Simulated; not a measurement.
An input:

```yaml
crystal:
  lattice:
    - [5.5829864379, 0.0, 0.0]
    - [-2.791493219, 4.8350080842, 0.0]
    - [0.0, 0.0, 3.297314207]
  atoms:
    - { symbol: Bi, position: [0.0, 1.0, 0.0] }
    - { symbol: Bi, position: [0.3333333333, 0.6666666667, 0.5] }
    - { symbol: Bi, position: [0.6666666667, 0.3333333333, 0.5] }
hamiltonian:
  xc: lda
  pseudopotentials:
    kind: paw
    paw:
      Bi: "pseudopotentials/Bi.paw"
basis:
  ecutwfc: 420
  fft_grid_basis: typed
kpoints:
  mp_grid: { grid: [9, 9, 13], shift: [0, 0, 0] }
magnetization:
  spin_polarized: false
scf:
  occupations: { method: fermi_dirac, width: 0.1 }
output:
  write_density: true
  write_potential: true
  elf: true
  volumetric_format: npy
```

and its output:

```
Warning: the record states the generating functional pbe (its physics header spells it `PBE`), which answers neither for hamiltonian.xc's functional nor for the lda family's — results may be inconsistent (PPs are generated against a specific XC)
Engine: dft, x86_64-unknown-linux-gnu
Pseudopotentials: kind: paw
Pseudopotential: Bi, paw, valence charge 15, recommended cutoff 420 eV (normal) 
Functional definition: SPW92
  exchange = slater_x
  correlation = pw_c
Crystal: 3 atoms, lattice volume = 89.007 Å³
Basis set: ecut = 420 eV, 1727 PW (Γ)
Bands: 27, of which v1, the nominal top of the filled ones, is band 23 counted from 1 (22 counted from 0)
Symmetry: 24 space group operations
Space group: P6/mmm (ITA 191), of the structure as read, at distance tolerance 4.5e-5 Å
k-points: 84 of 1053
Non-local potential: Bi, projectors of the file, l = 0: 2, l = 1: 2, l = 2: 2, l = 3: 2
PAW form: soft (Blöchl's): semilocal exchange-correlation on the pseudo side does not see the compensation charge
PAW frozen core: Bi, regenerated for the run's functional, and the local potential with it (the file was generated under x = pbe(κ = 0.804, μ = 0.2195149727645171), c = pbe(β = 0.06672455060314922))
PAW one-centre angular grid: Bi, 590 points (default); XC on 64 Gauss nodes
Initial density: superposition of atomic densities (neutral atoms: chi_scale 0, normalization atom), corrected by the library's trained network
Initial wavefunctions: pseudopotential atomic-orbital guess
Functional: x = slater, c = lda
SCF iter   1: F=—  HF=-36257.280793 eV  |F-HF|=—  |Δ(HF+E_count)|=         —  Δρ=3.56e-3  dr2=7.88e-3  ethr=1.77e-3  ⟨swp⟩=6.0  Hψ=10238  notcnv=0
SCF iter   2: F=—  HF=-36257.279306 eV  |F-HF|=—  |Δ(HF+E_count)|=   1.49e-3  Δρ=2.00e-3  dr2=2.73e-3  ethr=1.75e-5  ⟨swp⟩=1.6  Hψ=3395  notcnv=0
SCF iter   3: F=—  HF=-36257.278727 eV  |F-HF|=—  |Δ(HF+E_count)|=   5.79e-4  Δρ=2.93e-4  dr2=1.18e-4  ethr=6.07e-6  ⟨swp⟩=2.7  Hψ=3917  notcnv=0
SCF iter   4: F=—  HF=-36257.278700 eV  |F-HF|=—  |Δ(HF+E_count)|=   2.73e-5  Δρ=7.51e-5  dr2=3.86e-6  ethr=2.63e-7  ⟨swp⟩=2.5  Hψ=4223  notcnv=0
SCF iter   5: F=—  HF=-36257.278707 eV  |F-HF|=—  |Δ(HF+E_count)|=   7.35e-6  Δρ=2.15e-5  dr2=5.45e-7  ethr=8.57e-9  ⟨swp⟩=2.0  Hψ=3887  notcnv=0
SCF iter   6: F=-36257.278707 eV  HF=-36257.278707 eV  |F-HF|=9.22e-9  |Δ(HF+E_count)|=   3.55e-8  Δρ=5.51e-6  dr2=3.97e-8  ethr=2.22e-10  ⟨swp⟩=4.8  Hψ=7040  notcnv=0
SCF 1 converged in 6 iterations: F = -36257.278707 eV  dr2 = 3.97e-8
SCF converged after 6 iterations
Free energy (F): -36257.278707 eV
Harris-Foulkes:  -36257.278707 eV  (|F-HF|=9.22e-9)
Internal energy: -36257.214749 eV  (E = F + TS)
E sigma→0 (E₀):  -36257.246728 eV
Entropy (-TS):   -0.063958 eV (-21.319 meV/atom)
Fermi energy:    12.137878 eV
--- Per-component energies (eV) ---
  E_band       = -225.825423
  E_kinetic    = 911.789025
  E_local      = -4116.938205  (includes V_loc(G=0)·N_el)
  E_nonlocal   = 1691.046401
  E_hartree    = 1295.721273
  E_xc         = -453.583113
  E_vxc        = -436.562407  (∫ρ·V_xc dr)
  E_paw        = -31058.014931  (= ΣΔE_a)
  E_vpaw       = -866.599078  (= ΣTr[D̂ρ^β])
  E_aug_tail   = -0.001573  (compensation charges beyond the density's cutoff)
  E_ewald      = -4527.218971
  E_core_change = -0.014654  (= ΣΔE_core)
  E_smearing   = -0.063958  (= −TS)
  E_closure    = -0.000000  (closes the sum)
  Σ components = -36257.278707   (vs F -36257.278707, Δ=0.00e0)
--- Band table (eV; the first three rows and the last of 84) ---
  k-point 0: bands = ["-10.8773", "-10.7766", "-10.7497", "-10.7445", "-10.7445", "-10.6543", "-10.6543", "-10.6408", "-10.6408", "-10.6337", "-10.6337", "-10.6309", "-10.6309", "-10.5542", "-10.5542", "-1.7533", "1.8238", "2.0894", "8.5049", "8.5049", "8.7309", "8.7309", "13.9343", "17.4239", "17.4239", "18.0083", "18.0205"]
  k-point 1: bands = ["-10.8630", "-10.7621", "-10.7438", "-10.7438", "-10.7344", "-10.6686", "-10.6686", "-10.6530", "-10.6530", "-10.6270", "-10.6270", "-10.6214", "-10.6214", "-10.5577", "-10.5577", "-1.6740", "1.8703", "2.1573", "8.5792", "8.5792", "8.8220", "8.8220", "13.0954", "17.0830", "17.1813", "17.3544", "17.3544"]
  k-point 2: bands = ["-10.8234", "-10.7419", "-10.7419", "-10.7220", "-10.6941", "-10.6941", "-10.6921", "-10.6721", "-10.6721", "-10.6245", "-10.6245", "-10.6093", "-10.6093", "-10.5656", "-10.5656", "-1.4379", "1.9991", "2.3579", "8.7956", "8.7956", "9.0926", "9.0926", "11.5555", "15.3166", "15.5074", "17.0409", "17.0409"]
  k-point 83: bands = ["-10.8093", "-10.7649", "-10.7238", "-10.7238", "-10.7182", "-10.7182", "-10.6880", "-10.6880", "-10.6572", "-10.6130", "-10.6130", "-10.5497", "-10.5170", "-10.5096", "-10.5096", "1.9536", "1.9536", "2.2021", "7.1386", "7.9110", "7.9110", "11.8400", "12.2997", "12.2997", "13.4473", "13.4473", "16.6413"]
```

Command:

```sh
dft run input.yaml --threads 2 --pin off --max-ram 5120MiB --backend cpu --events-out ev --progress --plain --runs-dir out
```

On 2 threads of Intel(R) Xeon(R) Platinum 8488C (Sapphire Rapids) (shared host) this took about 4.1 s of wall time and 7.1 s of CPU time.
